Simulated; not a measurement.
## Equation of state of tantalum, omega (AlB2-type)

Level of theory: DFT, RPBE, plane waves (420 eV) with PAW, scalar-relativistic. The PAW files were generated under PBE, with cores re-solved for the functional.

The cell is scaled uniformly from the relaxed one, with fractional coordinates and shape fixed. Energies are extrapolated to zero smearing, pressures are those at the given smearing. Magnetic state: spin not included.

```
V (Å³/atom)  E − E₀ (meV/atom)  P (GPa)
     16.711              182.4    28.74
     17.471               75.2    17.27
     18.231               17.2     7.81
     18.990                0.0     0.00
     19.750               16.4    -6.47
     20.509               60.7   -11.82
     21.269              128.0   -16.23
```

Task: Fit a third-order Birch-Murnaghan equation.

Result: V₀ = 18.98 Å³/atom, B₀ = 177 GPa, B₀′ = 3.7.

Cost: 7 timed runs behind this (RPBE equation of state; inputs of 3 atoms) took 2.1 to 3.4 s of wall time each (median 2.4 s), on 2 threads of Arm Neoverse V2. The hosts were shared with other jobs. The program was a development build.
